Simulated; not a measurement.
Input deck for the program, then the block of the output on the nuclei.

The cell is a COD entry whose atoms were relaxed with PBE, the cell held.

```yaml
crystal:
  lattice:
    - [0.0, 2.545, 2.545]
    - [2.545, 0.0, 2.545]
    - [2.545, 2.545, 0.0]
  atoms:
    - { symbol: Zr, position: [0.0, 0.0, 0.0] }
    - { symbol: O, position: [0.25, 0.25, 0.25] }
    - { symbol: O, position: [0.75, 0.75, 0.75] }
kpoints:
  mp_grid: { grid: [10, 10, 10] }
scf:
  occupations: { method: fermi_dirac, width: 0.02 }
hamiltonian:
  xc: lda
  pseudopotentials: { kind: paw }
output:
  forces: true
  stress: true
  populations: true
  efg:
    quadrupole_moments_barn: { Zr: -0.176, O: -0.02558 }
    contact_densities: true
  write_density: true
  write_potential: true
  elf: true
  volumetric_format: npy
```

```sh
dft run input.yaml --threads 1 --pin off --max-ram 3072MiB --backend cpu --events-out ev --progress --plain --runs-dir out
```

Of the output, the block on the nuclei alone is shown; the set-up, the SCF iterations, energies, forces and stress are cut. One atom of each set with nearly equal values is shown.

```
--- PAW observables at the nuclei: V_zz in 10²¹ V/m², potentials from the cell's mean, atoms counted from 1 ---
  atom   1  Zr V_zz =    +0.000000   η = 0.0000   by run symmetry: forbidden   C_q = -0.0000 MHz
            electrostatic potential = -5926.648274 V   contact ρ = 488380.716240 e/Å³
  atom   2  O  V_zz =    +0.000000   η = 0.0000   by run symmetry: forbidden   C_q = -0.0000 MHz
            electrostatic potential = -628.645543 V   contact ρ = 2124.385137 e/Å³
```

Hardware: 1 thread of Intel Xeon Platinum 8488C (Sapphire Rapids) (x86_64; 16 cores open to the job, memory cap 3.0 GiB, no GPU), a shared host with a load of 0.2 a core. Wall time 2.6 s, CPU time 2.5 s, peak memory 0.42 GiB.

At this cell the LDA pressure is -9 GPa, so with LDA the cell would shrink if it were relaxed. This high-symmetry form of ZrO2 is unstable when cold, to shifts of the oxygen columns, towards the tetragonal form. The symmetry of the cell holds that distortion back, wholly or in part, and it would change the field gradients, the more the larger the distortion.
